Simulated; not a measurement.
## zincblende-structured TbSe

Level of theory: DFT, PBE+U (U_eff = 6 eV on Tb 4f), scalar-relativistic, collinear spin; plane waves to 420 eV with PAW datasets, 8×8×8 k-mesh, Gaussian smearing of 0.05 eV. The datasets are the program's generated set soft_2.

```xyz
2
Lattice="0.0000 3.2192 3.2192 3.2192 0.0000 3.2192 3.2192 3.2192 0.0000" Properties=species:S:1:pos:R:3 pbc="T T T"
Tb    0.0000    0.0000    0.0000
Se    1.6096    1.6096    1.6096
```

The start was a prototype's sites filled with these elements. The Crystallography Open Database lists the compound in space group Fm-3m (rock salt), so this is a trial structure.

Magnetic state: ferromagnetic, site spin moments Tb 6.10 μB.

Path: Γ–X–U | K–Γ–L–W–X, with Γ = (0.000, 0.000, 0.000), X = (-0.500, -0.500, 0.000), U = (-0.375, -0.375, 0.250), K = (-0.375, 0.000, 0.375), L = (0.000, 0.000, 0.500), W = (-0.500, -0.250, 0.250) in reciprocal vectors of the calculation's cell.

Problem. Is it a metal or an insulator, and if it has a gap, where are the band edges on this path?

Solution. A metal: bands cross the Fermi level.

Bands as a text map, energy in eV from the Fermi level (dashes), each leg drawn with the same width, + spin up, o spin down, # both:
```
  5.57 |  +++       ++## oooo+   +   o+++     +++++     
  5.14 |      o+++++++++#+++#     # o+       o     +++++
  4.71 |ooo             + oo ooooooo+       o+          
  4.29 |  oo  +          o +##   o +o       +  o        
  3.86 |+++ oo          o+#oo+++++#+ o    ooooo ooo     
  3.43 |   +o#      ooooo#o ++   + o+oooooo#oo     oo   
  3.00 |    +oo oooo    + +#+     + o+ oo #+++#####oooo 
  2.57 |    ##oooo  +++++++        + o####+++     o##ooo
  2.14 |    o#+ ++###o     +        ++++++ oo#####++ ++ 
  1.71 | ooo++#++++   oooooooo      ooooooo   ++++++++++
  1.29 |ooo###ooooo###ooo###oooooooooo########oooooooooo
  0.86 |####oo##ooooo####oo############oo###oooooooooo##
  0.43 |  +ooooo#####oooo####+     oooo###oo+++++#####oo
  0.00 |--#+oo----------o----o----#-------+-oo----------
 -0.43 |o#  + oooooooooo +   +ooo#         ++ oooooooooo
 -0.86 |+    ++++++++++++     +++            +++++++++++
 -1.29 |                                                
 -1.71 |                                                
 -2.14 |                                                
 -2.57 |                                                
 -3.00 |                                                
 -3.43 |                                                
 -3.86 |   oo#############oo        ooooooo#############
 -4.29 |####+        +###o#############+####oo  o##+    
 -4.71 | +#o            ##oo##+ ++#oooooooo######o      
 -5.14 |   +##oooo######  ++       ++++++++      +###ooo
 -5.57 |    oo####oooooooooo       oooooooooooooooooo###
 -6.00 |oooo                ooooooo                     
        Γ      X      UK       Γ       L       W       X
```

Open d and f shells can converge to several self-consistent states; this is the one that the run reached. No spin–orbit coupling, a notable omission for heavy elements. The order of the orbitals lowers the symmetry, along an axis that is one of several equivalent ones. Site moments are of spin, integrated over atomic spheres. The moments were started parallel, and the real magnetic order may be another.

A lower state of the open shells can't be excluded, and forces and pressures are less sure for it.

Cost: the run behind this (2 atoms in its input, 2 SCF iterations) needed 60 s (wall time) on 2 threads of Arm Neoverse V2, with a peak memory of 0.85 GiB. Command: `dft run input.yaml --threads 2 --pin off --max-ram 2662MiB --backend cpu --events-out ev --progress --plain --runs-dir out`. The host was shared, so the time is rough. The program was a development build.
